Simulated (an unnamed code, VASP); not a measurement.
# Cross-check of In2O3 (Ia-3) between VASP and the unnamed code

Aim: how closely do two programs agree when they are given the same cell, functional and k mesh? The structure shown is the end of the unnamed-code relaxation below.

Main program and level: unnamed code; plane waves, with VASP 6.6.1 beside it; PBEsol.

## (1) The starting structure

The structure is cubic, space group Ia-3 (No. 206). Conventional cell: a = 10.161 Å, b = 10.161 Å, c = 10.161 Å, α = 90.00°, β = 90.00°, γ = 90.00°. In has 6 O at 2.18 Å nearest. In has 6 O at 2.14 to 2.23 Å nearest. Nearest to O lie 4 In at 2.14 to 2.23 Å. Farther neighbours and most contacts between anions are not listed.

## (2) the unnamed code: relaxation, PBEsol

The unnamed code runs on its default PAW (the set named soft_2) files.

This run makes the geometry at which the two programs are then compared.

File input.yaml:

```yaml
crystal:
  lattice:
    - [-5.0807191, 5.0807191, 5.0807191]
    - [5.0807191, -5.0807191, 5.0807191]
    - [5.0807191, 5.0807191, -5.0807191]
  atoms:
    - { symbol: In, position: [0.5, 0.5, 0.5] }
    - { symbol: In, position: [0.25, 0.7160077, 0.4660077] }
    - { symbol: In, position: [0.75, 0.7839923, 0.0339923] }
    - { symbol: In, position: [0.4660077, 0.25, 0.7160077] }
    - { symbol: In, position: [0.0339923, 0.75, 0.7839923] }
    - { symbol: In, position: [0.7160077, 0.4660077, 0.25] }
    - { symbol: In, position: [0.7839923, 0.0339923, 0.75] }
    - { symbol: In, position: [0.75, 0.2839923, 0.5339923] }
    - { symbol: In, position: [0.5339923, 0.75, 0.2839923] }
    - { symbol: In, position: [0.2839923, 0.5339923, 0.75] }
    - { symbol: In, position: [0.9660077, 0.25, 0.2160077] }
    - { symbol: In, position: [0.25, 0.2160077, 0.9660077] }
    - { symbol: In, position: [0.5, 0.0, 0.0] }
    - { symbol: In, position: [0.2160077, 0.9660077, 0.25] }
    - { symbol: In, position: [0.0, 0.5, 0.0] }
    - { symbol: In, position: [0.0, 0.0, 0.5] }
    - { symbol: O, position: [0.5366708, 0.7721591, 0.5445309] }
    - { symbol: O, position: [0.7276282, 0.9921399, 0.9554691] }
    - { symbol: O, position: [0.7723718, 0.7278409, 0.2645117] }
    - { symbol: O, position: [0.5445309, 0.5366708, 0.7721591] }
    - { symbol: O, position: [0.9554691, 0.7276282, 0.9921399] }
    - { symbol: O, position: [0.2645117, 0.7723718, 0.7278409] }
    - { symbol: O, position: [0.7721591, 0.5445309, 0.5366708] }
    - { symbol: O, position: [0.9921399, 0.9554691, 0.7276282] }
    - { symbol: O, position: [0.7278409, 0.2645117, 0.7723718] }
    - { symbol: O, position: [0.4633292, 0.2278409, 0.4554691] }
    - { symbol: O, position: [0.4554691, 0.4633292, 0.2278409] }
    - { symbol: O, position: [0.2278409, 0.4554691, 0.4633292] }
    - { symbol: O, position: [0.9633292, 0.5078601, 0.2354883] }
    - { symbol: O, position: [0.4921399, 0.7645117, 0.0366708] }
    - { symbol: O, position: [0.5078601, 0.2354883, 0.9633292] }
    - { symbol: O, position: [0.7645117, 0.0366708, 0.4921399] }
    - { symbol: O, position: [0.2723718, 0.0078601, 0.0445309] }
    - { symbol: O, position: [0.7354883, 0.2276282, 0.2721591] }
    - { symbol: O, position: [0.2354883, 0.9633292, 0.5078601] }
    - { symbol: O, position: [0.0366708, 0.4921399, 0.7645117] }
    - { symbol: O, position: [0.0445309, 0.2723718, 0.0078601] }
    - { symbol: O, position: [0.2721591, 0.7354883, 0.2276282] }
    - { symbol: O, position: [0.2276282, 0.2721591, 0.7354883] }
    - { symbol: O, position: [0.0078601, 0.0445309, 0.2723718] }
basis:
  ecutwfc: 420
  xc_grid: 2
hamiltonian:
  xc: pbesol
kpoints:
  mp_grid: { grid: [4, 4, 4] }
scf:
  occupations: { method: fixed }
  max_iter: 100
relax:
  f_tol: 0.005
  max_steps: 60
  cell: {}
output:
  forces: true
  stress: true
checkpoint:
  write: "../cell.run"
  compress: false
  write_wavefunctions: false
  write_every: 100000
```

Command:

```sh
$ dft run input.yaml --threads 2 --pin off --max-ram 3768MiB --backend cpu --events-out ev --progress --plain --runs-dir out
```

Numbers of over 12 decimals in the logs are rounded to 6 here.

The log of the run:

```text
Engine: dft, aarch64-unknown-linux-gnu
Pseudopotentials: kind: paw
Pseudopotential: In, paw, valence charge 13, recommended cutoff 420 eV (normal), In.paw
Pseudopotential: O, paw, valence charge 6, recommended cutoff 420 eV (normal), O.paw
Functional definition: PBEsol
  exchange = pbesol_x
  correlation = pbesol_c
Crystal: 40 atoms, lattice volume = 524.609 Å³
Basis set: ecut = 420 eV, 10185 PW (Γ), exchange–correlation on 120×120×120 points (8 copies of the dense FFT grid, shifted against one another)
Bands: 216, of which v1, the nominal top of the filled ones, is band 176 counted from 1 (175 counted from 0)
Symmetry: 24 space group operations
Space group: Ia-3 (ITA 206), of the structure as read, at distance tolerance 8.1e-5 Å
k-points: 8 of 64
Non-local potential: In, projectors of the file, l = 0: 2, l = 1: 2, l = 2: 2, l = 3: 2
Non-local potential: O, projectors of the file, l = 0: 2, l = 1: 2, l = 2: 1
PAW form: soft (Blöchl's): semilocal exchange-correlation on the pseudo side does not see the compensation charge
PAW frozen core: In, regenerated for the run's functional, and the local potential with it (the file was generated under x = pbe(κ = 0.804, μ = 0.219515), c = pbe(β = 0.066725))
PAW frozen core: O, regenerated for the run's functional, and the local potential with it (the file was generated under x = pbe(κ = 0.804, μ = 0.219515), c = pbe(β = 0.066725))
PAW one-centre angular grid: In, 590 points (default); XC on 64 Gauss nodes
PAW one-centre angular grid: O, 110 points (default); XC on 64 Gauss nodes
Initial density: superposition of atomic densities (neutral atoms: chi_scale 0, normalization atom), corrected by the library's trained network
Initial wavefunctions: pseudopotential atomic-orbital guess
Functional: x = pbesol(κ = 0.804, μ = 0.123457), c = pbesol(β = 0.046)
SCF iter   1: F=—  HF=-101871.657769 eV  |F-HF|=—  |Δ(HF+E_count)|=         —  Δρ=1.68e-2  dr2=1.22e0  ethr=1.77e-3  ⟨swp⟩=5.0  Hψ=4970  notcnv=0  defer=292
preconditioner: auto → Resta (q_TF=auto, 2.553 Å⁻¹)  ε∞=4.6  [insulator: Δε(μ)=0.876 eV  Ē_g=15.935 eV  n_scr=140 (ndim 8)  ℏωp=30.4 eV  f_vac=0.053  ε∞_Penn≈4.6]
SCF iter   2: F=—  HF=-101871.327456 eV  |F-HF|=—  |Δ(HF+E_count)|=   3.30e-1  Δρ=3.10e-3  dr2=2.53e-2  ethr=3.46e-4  ⟨swp⟩=2.0  Hψ=2728  notcnv=0  defer=292
SCF iter   3: F=—  HF=-101871.321618 eV  |F-HF|=—  |Δ(HF+E_count)|=   5.84e-3  Δρ=1.24e-3  dr2=6.15e-3  ethr=7.20e-6  ⟨swp⟩=2.0  Hψ=2634  notcnv=0  defer=299
SCF iter   4: F=—  HF=-101871.321405 eV  |F-HF|=—  |Δ(HF+E_count)|=   2.13e-4  Δρ=4.28e-4  dr2=8.97e-4  ethr=1.75e-6  ⟨swp⟩=2.0  Hψ=2653  notcnv=0  defer=292
SCF iter   5: F=—  HF=-101871.321533 eV  |F-HF|=—  |Δ(HF+E_count)|=   1.29e-4  Δρ=7.07e-5  dr2=4.26e-5  ethr=2.55e-7  ⟨swp⟩=2.4  Hψ=2860  notcnv=0  defer=281
SCF iter   6: F=—  HF=-101871.320589 eV  |F-HF|=—  |Δ(HF+E_count)|=   9.44e-4  Δρ=1.05e-5  dr2=7.09e-7  ethr=1.21e-8  ⟨swp⟩=2.0  Hψ=2231  notcnv=0  defer=281
SCF iter   7: F=-101871.320590 eV  HF=-101871.320590 eV  |F-HF|=1.66e-8  |Δ(HF+E_count)|=   8.89e-7  Δρ=1.95e-6  dr2=2.19e-8  ethr=2.84e-11  ⟨swp⟩=4.1  Hψ=5790  notcnv=0
SCF 1 converged in 7 iterations: F = -101871.320590 eV  dr2 = 2.19e-8
  greatest PAW one-centre occupation: 0.991 electrons in one spin orbital (limit 2), on the In atom at site 12 (counted from 0), in its partial waves of l = 2
relax step   1: F+E_penalty+E_count = -101871.32059030 eV  Δ(F+E_penalty+E_count) = +0.000e0 eV  max|allowed force component| = 7.706e-5 eV/Å  Δτ_max = 0.0000 Å  P = +0.022 GPa  Ω = 524.609 Å³  (7 SCF iters, dr2 threshold 1.00e-7 eV, accepted)
Initial density: handed on by an earlier stage of this run
Initial wavefunctions: pseudopotential atomic-orbital guess (no wavefunctions were taken with the density)
iter 1 solved again at ethr=7.39e-9 eV; its pass at ethr=3.10e-3 eV (dr2=2.60e-5 eV) is discarded
SCF iter   1: F=—  HF=-101871.320602 eV  |F-HF|=—  |Δ(HF+E_count)|=         —  Δρ=1.94e-6  dr2=2.13e-8  ethr=7.39e-9  ⟨swp⟩=4.0  Hψ=10832  notcnv=0  defer=299
preconditioner: auto → Resta (q_TF=auto, 2.553 Å⁻¹)  ε∞=4.6  [insulator: Δε(μ)=1.040 eV  Ē_g=15.978 eV  n_scr=140 (ndim 8)  ℏωp=30.4 eV  f_vac=0.046  ε∞_Penn≈4.6]
SCF iter   2: F=—  HF=-101871.320590 eV  |F-HF|=—  |Δ(HF+E_count)|=   1.15e-5  Δρ=1.17e-6  dr2=9.89e-9  ethr=6.05e-12  ⟨swp⟩=3.0  Hψ=3258  notcnv=0  defer=299
SCF iter   3: F=—  HF=-101871.320590 eV  |F-HF|=—  |Δ(HF+E_count)|=   1.12e-8  Δρ=7.62e-7  dr2=2.96e-9  ethr=2.81e-12  ⟨swp⟩=2.2  Hψ=2849  notcnv=0  defer=299
SCF iter   4: F=-101871.320590 eV  HF=-101871.320590 eV  |F-HF|=1.16e-10  |Δ(HF+E_count)|=  4.51e-10  Δρ=2.36e-7  dr2=3.63e-10  ethr=1.00e-12  ⟨swp⟩=2.1  Hψ=5871  notcnv=0
SCF 2 converged in 4 iterations: F = -101871.320590 eV  dr2 = 3.63e-10
  greatest PAW one-centre occupation: 0.991 electrons in one spin orbital (limit 2), on the In atom at site 0 (counted from 0), in its partial waves of l = 2
relax step   2: F+E_penalty+E_count = -101871.32059030 eV  Δ(F+E_penalty+E_count) = -5.704e-9 eV  max|allowed force component| = 6.320e-5 eV/Å  Δτ_max = 0.0000 Å  P = +0.022 GPa  Ω = 524.609 Å³  stress off target by 2.21e-2 GPa  SCF on the basis re-selected at this cell (its energy is not comparable with the rows above)  (4 SCF iters)
basis re-selected at this cell: Δ(F+E_penalty+E_count) = -5.704e-9 eV, ΔP = -0.000 GPa vs the last step (what re-selecting the basis moved, of the pressure what is left beyond the Pulay correction that the steps carried, after the strain that the cell walked since its last selection, with what the two solves' SCF thresholds leave and, on support functions, any second-order correction that the steps lacked; it is no m [...]
SCF converged after 4 iterations
Free energy (F): -101871.320590 eV
Harris-Foulkes:  -101871.320590 eV  (|F-HF|=1.16e-10)
Internal energy: -101871.320590 eV  (E = F + TS)
E sigma→0 (E₀):  -101871.320590 eV
Fermi energy:    8.463360 eV
--- Per-component energies (eV) ---
  E_band       = -54.998218
  E_kinetic    = 8119.194762
  E_local      = -24518.592150  (includes V_loc(G=0)·N_el)
  E_nonlocal   = 7120.718287
  E_hartree    = 9439.893204
  E_xc         = -5137.570973
  E_vxc        = -3813.952139  (∫ρ·V_xc dr)
  E_paw        = -69094.473475  (= ΣΔE_a)
  E_vpaw       = -5842.211892  (= ΣTr[D̂ρ^β])
  E_aug_tail   = 0.057868  (compensation charges beyond the density's cutoff)
  E_ewald      = -27805.169463
  E_core_change = 4.621350  (= ΣΔE_core)
  E_smearing   = -0.000000  (= −TS)
  E_closure    = 0.000000  (closes the sum)
  Σ components = -101871.320590   (vs F -101871.320590, Δ=0.00e0)
--- Forces (eV/Å), atoms counted from 1 ---
  atom   1  In     0.00000000    -0.00000000     0.00000000
  atom   2  In    -0.00006320     0.00000000     0.00000000
  atom   3  In     0.00006320     0.00000000    -0.00000000
  atom   4  In     0.00000000    -0.00006320     0.00000000
  atom   5  In    -0.00000000     0.00006320     0.00000000
  atom   6  In     0.00000000     0.00000000    -0.00006320
  atom   7  In     0.00000000    -0.00000000     0.00006320
  atom   8  In     0.00006320    -0.00000000    -0.00000000
  atom   9  In    -0.00000000     0.00006320    -0.00000000
  atom  10  In    -0.00000000     0.00000000     0.00006320
  atom  11  In     0.00000000    -0.00006320    -0.00000000
  atom  12  In    -0.00006320     0.00000000    -0.00000000
  atom  13  In    -0.00000000    -0.00000000     0.00000000
  atom  14  In     0.00000000    -0.00000000    -0.00006320
  atom  15  In     0.00000000    -0.00000000    -0.00000000
  atom  16  In     0.00000000    -0.00000000    -0.00000000
  atom  17  O     -0.00000003    -0.00000159     0.00002022
  atom  18  O      0.00000003     0.00000159     0.00002022
  atom  19  O      0.00000003    -0.00000159    -0.00002022
  atom  20  O      0.00002022    -0.00000003    -0.00000159
  atom  21  O      0.00002022     0.00000003     0.00000159
  atom  22  O     -0.00002022     0.00000003    -0.00000159
  atom  23  O     -0.00000159     0.00002022    -0.00000003
  atom  24  O      0.00000159     0.00002022     0.00000003
[...]
atom  33  O     -0.00000003    -0.00000159    -0.00002022
  atom  34  O      0.00002022    -0.00000003     0.00000159
  atom  35  O     -0.00002022    -0.00000003     0.00000159
  atom  36  O      0.00000003    -0.00000159     0.00002022
  atom  37  O     -0.00002022    -0.00000003    -0.00000159
  atom  38  O      0.00000159     0.00002022    -0.00000003
  atom  39  O     -0.00000003     0.00000159     0.00002022
  atom  40  O     -0.00000159    -0.00002022    -0.00000003
  max |Σ_I F_I| component: 3.20e-18 eV/Å
--- Stress (GPa, compression-positive) ---
        0.022085      -0.000000       0.000000
       -0.000000       0.022085       0.000000
        0.000000       0.000000       0.022085
  P = ⅓ Tr σ = 0.0221 GPa (0.221 kbar)
--- Relaxed structure (1 steps of the walk, 1 accepted, 1 SCFs on fresh bases) ---
  F+E_penalty+E_count = -101871.32059030 eV   max|allowed force component| = 6.320e-5 eV/Å   (the final SCF, on the basis selected at the relaxed cell)
  cell:  # Å, volume = 524.6088 Å³
    - [-5.0807191, 5.0807191, 5.0807191]
    - [5.0807191, -5.0807191, 5.0807191]
    - [5.0807191, 5.0807191, -5.0807191]
  atoms:
    - { symbol: In, position: [0.500000, 0.500000, 0.500000] }
    - { symbol: In, position: [0.250000, 0.716008, 0.466008] }
    - { symbol: In, position: [0.750000, 0.783992, 0.0339923] }
    - { symbol: In, position: [0.466008, 0.250000, 0.716008] }
    - { symbol: In, position: [0.033992, 0.750000, 0.783992] }
    - { symbol: In, position: [0.716008, 0.466008, 0.250000] }
    - { symbol: In, position: [0.783992, 0.033992, 0.750000] }
    - { symbol: In, position: [0.75, 0.2839923, 0.533992] }
    - { symbol: In, position: [0.533992, 0.750000, 0.283992] }
    - { symbol: In, position: [0.283992, 0.533992, 0.750000] }
    - { symbol: In, position: [0.966008, 0.250000, 0.216008] }
    - { symbol: In, position: [0.250000, 0.216008, 0.966008] }
    - { symbol: In, position: [0.500000, 0.0, 0.0] }
    - { symbol: In, position: [0.216008, 0.966008, 0.250000] }
    - { symbol: In, position: [0.0, 0.500000, 0.0] }
    - { symbol: In, position: [0.0, 0.0, 0.500000] }
    - { symbol: O, position: [0.536671, 0.772159, 0.544531] }
    - { symbol: O, position: [0.7276282, 0.9921399, 0.955469] }
    - { symbol: O, position: [0.772372, 0.727841, 0.264512] }
    - { symbol: O, position: [0.544531, 0.536671, 0.772159] }
    - { symbol: O, position: [0.955469, 0.727628, 0.9921399] }
    - { symbol: O, position: [0.264512, 0.772372, 0.727841] }
    - { symbol: O, position: [0.772159, 0.5445309, 0.536671] }
    - { symbol: O, position: [0.9921399, 0.955469, 0.727628] }
    - { symbol: O, position: [0.7278409, 0.2645117, 0.772372] }
    - { symbol: O, position: [0.463329, 0.227841, 0.455469] }
    - { symbol: O, position: [0.455469, 0.463329, 0.227841] }
    - { symbol: O, position: [0.227841, 0.455469, 0.463329] }
    - { symbol: O, position: [0.963329, 0.5078601, 0.235488] }
    - { symbol: O, position: [0.492140, 0.764512, 0.036671] }
    - { symbol: O, position: [0.5078601, 0.235488, 0.963329] }
    - { symbol: O, position: [0.764512, 0.036671, 0.492140] }
    - { symbol: O, position: [0.272372, 0.0078601, 0.044531] }
    - { symbol: O, position: [0.735488, 0.227628, 0.272159] }
    - { symbol: O, position: [0.235488, 0.963329, 0.5078601] }
    - { symbol: O, position: [0.036671, 0.492140, 0.764512] }
    - { symbol: O, position: [0.044531, 0.272372, 0.0078601] }
    - { symbol: O, position: [0.272159, 0.735488, 0.227628] }
    - { symbol: O, position: [0.227628, 0.2721591, 0.735488] }
    - { symbol: O, position: [0.0078601, 0.044531, 0.272372] }
```

It took 58 s on 2 threads of Arm Neoverse V2, shared host; peak memory 1.7 GiB.

[end of part 1 of 2]

[Lines on the potential files, build, host, timing and source positions are cut from VASP's logs without a mark.]

[Logs are printed without paths, hosts, clocks, repeated set-up lines and the standing remarks that a program may print on its own settings, such as how far it seeks lower states.]

[Hosts, paths, dates, database ids (printed as entryN), source tags and the programs' standing remarks are cut or masked in the printed files.]

[VASP runs that did not converge can be left out without a line of their own.]
